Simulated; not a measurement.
## ZnF$_{2}$ (Cmc2_1) at 3 levels of theory

One geometry, relaxed with PBE; plane waves with PAW potentials, scalar-relativistic. No spin polarisation. Gaps are the least over mesh and band path; pressure is positive in compression.

```cif
data_structure
_symmetry_space_group_name_H-M 'P 1'
_symmetry_Int_Tables_number 1
_cell_length_a 3.7731
_cell_length_b 3.7731
_cell_length_c 5.0157
_cell_angle_alpha 90.000
_cell_angle_beta 90.000
_cell_angle_gamma 92.767
_cell_volume 71.32
loop_
_atom_site_label
_atom_site_type_symbol
_atom_site_fract_x
_atom_site_fract_y
_atom_site_fract_z
_atom_site_occupancy
Zn1 Zn 0.31745 0.68255 0.20933 1
Zn2 Zn 0.68255 0.31745 0.70933 1
F1 F 0.16207 0.35656 0.89540 1
F2 F 0.83793 0.64344 0.39540 1
F3 F 0.35656 0.16207 0.39540 1
F4 F 0.64344 0.83793 0.89540 1
```

```
 level  cutoff (eV)  k mesh  gap (eV)  pressure (GPa)
   PBE          420   6×6×6      3.11             0.0
r2SCAN          500   6×6×6      3.78            -6.0
   LDA          420   6×6×6      2.90           -10.8
```

It was reached by relaxing an invented guess, and it needn't be the stable form of this composition.

Wall time of the runs with 6 atoms in the input, where recorded: PBE cell relaxation, 28 s; PBE single point, 91 s; LDA single point, 93 s; r2SCAN single point, 2.4 min. They ran on one thread of Arm Neoverse V2. This isn't a like-for-like benchmark. The hosts were shared with other jobs. The program was a development build.
